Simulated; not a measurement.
# Formation energy of RhSb (rocksalt structure)

Method: r²SCAN, scalar-relativistic; no spin polarisation; PAW, 500 eV, 12×12×12 k-mesh, Gaussian smearing of 0.05 eV; PAW files: the program's generated set soft_2.

The start was a prototype's sites filled with these elements. The Crystallography Open Database lists the compound in space group Pnma, so this is a trial structure.

It takes space group Fm-3m (No. 225, cubic). Conventional cell: a = 5.385 Å, b = 5.385 Å, c = 5.385 Å, α = 90.00°, β = 90.00°, γ = 90.00°. Rh (site symmetry m-3m) is surrounded by 6 Sb at 2.69 Å. Sb (site symmetry m-3m) is surrounded by 6 Rh at 2.69 Å. (Neighbours are counted to 15 % beyond the shortest distance.)

The elements were computed in their standard states with the same datasets, cutoff and functional. Absolute energies hang on the potentials; compare differences alone.

Energy of the relaxed cell (2 atoms, smearing extrapolated to zero): -12914.650 eV. Elements, in eV/atom: Rh -6415.272, Sb -6499.126.

**Question.** What is the formation energy?

**Answer.** [-12914.650 − (1 × -6415.272 + 1 × -6499.126)] / 2 = -0.13 eV/atom, or -12 kJ per mole of atoms.

The value is for 0 K, without zero-point energy. A negative value shows stability against the elements alone, not against other compounds or structures.

No spin–orbit coupling, a notable omission for heavy elements.

Cost: the r2SCAN single point behind this (2 atoms in its input) needed 31 s of wall time on 2 threads of Arm Neoverse N1, with a peak memory of 0.49 GiB. Command: `dft run input.yaml --threads 2 --pin off --max-ram 2662MiB --backend cpu --events-out ev --progress --plain --runs-dir out`. The host was shared, so the time is rough. The program was a development build.
